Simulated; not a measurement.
Input

```yaml
crystal:
  lattice:
    - [0.0, 2.4348847284, 2.4348847284]
    - [2.4348847284, 0.0, 2.4348847284]
    - [2.4348847284, 2.4348847284, 0.0]
  atoms:
    - { symbol: Ni, position: [0.125, 0.125, 0.125], spin: 0.83 }
    - { symbol: Ni, position: [0.875, 0.875, 0.875], spin: 0.83 }
hamiltonian:
  xc: pbesol
  pseudopotentials:
    kind: paw
    paw:
      Ni: "pseudopotentials/Ni.paw"
basis:
  ecutwfc: 420
  fft_grid_basis: typed
kpoints:
  mp_grid: { grid: [12, 12, 12], shift: [0, 0, 0] }
magnetization:
  spin_polarized: true
scf:
  occupations: { method: fermi_dirac, width: 0.05 }
  lower_state_search: "off"
output:
  stress: true
  write_density: true
  write_potential: true
  elf: true
  volumetric_format: npy
```

Terminal output

```
Warning: the record states the generating functional pbe (its physics header spells it `PBE`), which answers neither for hamiltonian.xc's functional nor for the pbesol family's — results may be inconsistent (PPs are generated against a specific XC)
Engine: dft, aarch64-unknown-linux-gnu
Pseudopotentials: kind: paw
Pseudopotential: Ni, paw, valence charge 18, recommended cutoff 420 eV (normal) 
Functional definition: PBEsol
  exchange = pbesol_x
  correlation = pbesol_c
Crystal: 2 atoms, lattice volume = 28.871 Å³
Basis set: ecut = 420 eV, 537 PW (Γ)
Bands: 23, of which v1, the nominal top of the filled ones, is band 18 counted from 1 (17 counted from 0)
Symmetry: 48 space group operations
Space group: Fd-3m (ITA 227), of the structure as read, at distance tolerance 3.1e-5 Å
Magnetic group: BNS 227.128 (UNI 1630), of the structure as read, at distance tolerance 3.1e-5 Å
k-points: 72 of 1728
Non-local potential: Ni, projectors of the file, l = 0: 3, l = 1: 2, l = 2: 3, l = 3: 1
PAW form: soft (Blöchl's): semilocal exchange-correlation on the pseudo side does not see the compensation charge
PAW frozen core: Ni, regenerated for the run's functional, and the local potential with it (the file was generated under x = pbe(κ = 0.804, μ = 0.2195149727645171), c = pbe(β = 0.06672455060314922))
PAW one-centre angular grid: Ni, 590 points (default); XC on 64 Gauss nodes
Initial density: superposition of atomic densities (chi_scale 0.1, normalization cell)
Starting moments: Σ|m| = 1.66 μB on 2 of 2 sites
Initial wavefunctions: pseudopotential atomic-orbital guess
Functional: x = pbesol(κ = 0.804, μ = 0.12345679012345678), c = pbesol(β = 0.046)
SCF iter   1: F=—  HF=-11607.474045 eV  |F-HF|=—  |Δ(HF+E_count)|=         —  Δρ=4.80e-2 (↑4.80e-2 ↓4.44e-2)  dr2=1.94e0  dr2_m=1.14e-2  M=1.405 μB ∫|m|=1.440 μB  β_m=0.30  ethr=3.10e-3  ⟨swp⟩=5.6  Hψ=12838  notcnv=0
spin=Collinear: Kerker preconditioning applied to the charge; magnetization (m = ρ↑ − ρ↓) channel mixes plain (no charge-response kernel on spin).
SCF iter   2: F=—  HF=-11607.290622 eV  |F-HF|=—  |Δ(HF+E_count)|=   1.83e-1  Δρ=1.92e-2 (↑1.92e-2 ↓1.64e-2)  dr2=3.61e-1  dr2_m=1.95e-2  M=1.471 μB ∫|m|=1.532 μB  β_m=1.00  ethr=3.10e-3  ⟨swp⟩=3.0  Hψ=6499  notcnv=0  defer=15
SCF iter   3: F=—  HF=-11607.236120 eV  |F-HF|=—  |Δ(HF+E_count)|=   5.45e-2  Δρ=1.33e-2 (↑1.33e-2 ↓1.07e-2)  dr2=2.13e-1  dr2_m=3.42e-3  M=1.469 μB ∫|m|=1.586 μB  β_m=1.00  ethr=1.00e-3  ⟨swp⟩=2.0  Hψ=3844  notcnv=0  defer=15
SCF iter   4: F=—  HF=-11607.136467 eV  |F-HF|=—  |Δ(HF+E_count)|=   9.97e-2  Δρ=1.20e-2 (↑4.47e-3 ↓1.20e-2)  dr2=3.19e-2  dr2_m=5.57e-3  M=1.521 μB ∫|m|=1.654 μB  β_m=1.00  ethr=5.93e-4  ⟨swp⟩=3.1  Hψ=5811  notcnv=0  defer=15
SCF iter   5: F=—  HF=-11607.154056 eV  |F-HF|=—  |Δ(HF+E_count)|=   1.76e-2  Δρ=7.23e-3 (↑4.78e-3 ↓7.23e-3)  dr2=2.02e-2  dr2_m=5.22e-4  M=1.535 μB ∫|m|=1.674 μB  β_m=1.00  ethr=8.87e-5  ⟨swp⟩=2.0  Hψ=4586  notcnv=0  defer=15
SCF iter   6: F=—  HF=-11607.166317 eV  |F-HF|=—  |Δ(HF+E_count)|=   1.23e-2  Δρ=1.34e-3 (↑1.34e-3 ↓1.29e-3)  dr2=4.51e-4  dr2_m=1.70e-4  M=1.541 μB ∫|m|=1.685 μB  β_m=0.30  ethr=5.61e-5  ⟨swp⟩=2.0  Hψ=5435  notcnv=0  defer=15
Mixer restart at iter 6: flushing history
spin-set hold released at iteration 6 (site moments contracting): the magnetisation degrees of freedom join the quasi-Newton model from the next iteration; the mixer history was flushed
SCF iter   7: F=—  HF=-11607.170364 eV  |F-HF|=—  |Δ(HF+E_count)|=   4.05e-3  Δρ=1.38e-3 (↑1.34e-3 ↓1.38e-3)  dr2=2.73e-4  dr2_m=3.35e-4  M=1.546 μB ∫|m|=1.694 μB  β_m=0.65  ethr=1.25e-6  ⟨swp⟩=2.0  Hψ=5995  notcnv=0  defer=15
SCF iter   8: F=—  HF=-11607.175612 eV  |F-HF|=—  |Δ(HF+E_count)|=   5.25e-3  Δρ=2.27e-3 (↑2.27e-3 ↓9.47e-4)  dr2=1.77e-3  dr2_m=1.16e-4  M=1.558 μB ∫|m|=1.716 μB  β_m=0.67  ethr=7.60e-7  ⟨swp⟩=2.0  Hψ=6110  notcnv=0  defer=15
SCF iter   9: F=—  HF=-11607.175407 eV  |F-HF|=—  |Δ(HF+E_count)|=   2.05e-4  Δρ=1.51e-3 (↑3.49e-4 ↓1.51e-3)  dr2=2.01e-4  dr2_m=2.06e-4  M=1.567 μB ∫|m|=1.725 μB  β_m=0.70  ethr=7.60e-7  ⟨swp⟩=2.0  Hψ=6267  notcnv=0  defer=15
SCF iter  10: F=—  HF=-11607.175410 eV  |F-HF|=—  |Δ(HF+E_count)|=   2.43e-6  Δρ=1.14e-3 (↑2.05e-4 ↓1.14e-3)  dr2=2.35e-4  dr2_m=6.89e-5  M=1.569 μB ∫|m|=1.728 μB  β_m=0.85  ethr=5.57e-7  ⟨swp⟩=2.4  Hψ=4690  notcnv=0  defer=15
SCF iter  11: F=—  HF=-11607.175377 eV  |F-HF|=—  |Δ(HF+E_count)|=   3.31e-5  Δρ=2.58e-4 (↑9.38e-5 ↓2.58e-4)  dr2=1.81e-5  dr2_m=1.93e-6  M=1.569 μB ∫|m|=1.729 μB  β_m=0.74  ethr=5.57e-7  ⟨swp⟩=2.0  Hψ=4651  notcnv=0  defer=15
SCF iter  12: F=—  HF=-11607.175377 eV  |F-HF|=—  |Δ(HF+E_count)|=   8.04e-7  Δρ=1.00e-5 (↑4.52e-6 ↓1.00e-5)  dr2=3.40e-8  dr2_m=2.99e-9  M=1.569 μB ∫|m|=1.729 μB  β_m=0.87  ethr=2.78e-10  ⟨swp⟩=8.3  Hψ=25022  notcnv=0
SCF iter  13: F=-11607.175377 eV  HF=-11607.175377 eV  |F-HF|=4.57e-10  |Δ(HF+E_count)|=   1.27e-8  Δρ=1.51e-6 (↑1.16e-6 ↓1.51e-6)  dr2=1.36e-9  dr2_m=7.59e-11  M=1.569 μB ∫|m|=1.729 μB  ethr=9.45e-11  ⟨swp⟩=5.3  Hψ=19682  notcnv=0
SCF 1 converged in 13 iterations: F = -11607.175377 eV  dr2 = 1.36e-9
SCF converged after 13 iterations
Magnetization: 1.5687 μB (18.7843 up, 17.2157 down)
Absolute magnetization: 1.7305 μB (∫|ρ↑−ρ↓|, with the PAW one-centre terms)
Spin contamination: 0.0162 ħ² per cell (⟨S²⟩ above its minimum at these occupations)
Per-site moments (μB) at R_I (Å): [(0.8133707837831532, 0.869827212408484), (0.8133707837831531, 0.869827212408484)]
Free energy (F): -11607.175377 eV
Harris-Foulkes:  -11607.175377 eV  (|F-HF|=4.57e-10)
Internal energy: -11607.151056 eV  (E = F + TS)
E sigma→0 (E₀):  -11607.163217 eV
Entropy (-TS):   -0.024322 eV (-12.161 meV/atom)
Fermi energy:    12.548490 eV
--- Per-component energies (eV) ---
  E_band       = -776.650371
  E_kinetic    = 566.879823
  E_local      = -8510.734061  (includes V_loc(G=0)·N_el)
  E_nonlocal   = 1278.670754
  E_hartree    = 3579.092684
  E_xc         = -166.935612
  E_vxc        = -215.981619  (∫ρ·V_xc dr)
  E_paw        = -3193.695429  (= ΣΔE_a)
  E_vpaw       = -1053.672015  (= ΣTr[D̂ρ^β])
  E_aug_tail   = 0.000847  (compensation charges beyond the density's cutoff)
  E_ewald      = -5160.824639
  E_core_change = 0.394578  (= ΣΔE_core)
  E_smearing   = -0.024322  (= −TS)
  E_closure    = 0.000000  (closes the sum)
  Σ components = -11607.175377   (vs F -11607.175377, Δ=0.00e0)
--- Stress (GPa, compression-positive) ---
       10.974749      -0.000000       0.000000
       -0.000000      10.974749      -0.000000
        0.000000       0.000000      10.974749
  P = ⅓ Tr σ = 10.9747 GPa (109.747 kbar)
--- Band table (eV; the first three rows and the last of 144) ---
  k-point 0 ↑: bands = ["-91.2346", "-91.0698", "-51.8551", "-51.8551", "-51.8551", "-51.5380", "-51.5380", "-51.5380", "5.1429", "8.8391", "8.8391", "8.9315", "8.9315", "8.9315", "10.6316", "10.6316", "10.6316", "11.8069", "11.8069", "25.3858", "25.3858", "25.3858", "25.7662"]
  k-point 1 ↑: bands = ["-91.2325", "-91.0719", "-51.8575", "-51.8575", "-51.8543", "-51.5392", "-51.5357", "-51.5357", "5.2808", "8.7471", "8.7471", "8.9379", "9.0526", "9.0526", "10.5833", "10.6250", "10.6250", "11.8065", "11.8065", "22.9916", "24.4955", "24.4955", "26.6738"]
  k-point 2 ↑: bands = ["-91.2265", "-91.0780", "-51.8637", "-51.8637", "-51.8520", "-51.5424", "-51.5295", "-51.5295", "5.6857", "8.6720", "8.6720", "8.9628", "9.1945", "9.1945", "10.4497", "10.6257", "10.6257", "11.8007", "11.8007", "20.3563", "23.5943", "23.5943", "26.3578"]
  k-point 71 ↓: bands = ["-90.1362", "-90.1362", "-50.9403", "-50.9403", "-50.7109", "-50.7109", "-50.4801", "-50.4801", "8.9193", "8.9193", "9.9045", "9.9045", "10.5078", "10.5078", "10.8853", "10.8853", "12.9102", "12.9102", "14.5897", "14.5897", "15.3941", "15.3941", "27.1886"]
```

Timing: the PBEsol equation of state behind this (2 atoms in its input) took 5.2 s (wall time) on 2 threads of Arm Neoverse V1. The host was shared, so the time is rough. The program was a development build.
